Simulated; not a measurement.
The calculation used DFT PBE, scalar-relativistic, plane waves, PAW. Cutoff 420 eV, Γ-centred meshes of about 0.25 Å⁻¹ or finer for metals and 0.3 Å⁻¹ for insulators (2π included), Gaussian smearing. No spin polarisation.

A search over trial structures of ZrWSe₃ gave this relaxed cell.

```
Zr W Se
1.0
     3.43058    0.00000    0.00000
    -1.71529    2.97097    0.00000
     0.00000    0.00000   24.06121
Zr W Se
2 2 6
Direct
  0.66667 0.33333 0.94742
  0.33333 0.66667 0.05258
  0.33333 0.66667 0.65310
  0.66667 0.33333 0.34690
  0.66667 0.33333 0.72118
  0.66667 0.33333 0.58494
  0.33333 0.66667 0.27882
  0.33333 0.66667 0.41506
  0.00000 0.00000 0.87597
  0.00000 0.00000 0.12402
```

Question: Does it survive phonon and random-displacement tests?

Answer: As far as tested, yes. The phonons at Γ show no imaginary mode. (Phonon run: 12×12×2 k mesh, Gaussian smearing of 0.10 eV.) After random moves of the atoms it relaxes back. Other q points weren't tested. Zr is surrounded by 3 Se at 2.62 Å, 3 Zr at 3.21 Å and 6 Zr at 3.43 Å; around W lie 6 Se at 2.57 Å; around Se on its first site lie 3 W at 2.57 Å; Se on its second site is surrounded by 3 W at 2.57 Å; 1 more site not described.

Weakly bound directions are ill-defined at this level, which has no dispersion term. Spin–orbit coupling, which can matter for W, is left out. Phonons of metals hang on the k mesh and the smearing.

Wall times, where recorded: PBE cell relaxation (10 atoms), 8.8 min on one thread; PBE phonon run, 21 min on 3 threads. They ran on Arm Neoverse V1. Launch command of the longer: `dft run input.yaml --threads 3 --pin off --max-ram 7680MiB --backend cpu --events-out ev --progress --plain --runs-dir out`. Each time covers all that its run computed. The hosts were shared, and the program was a development build.
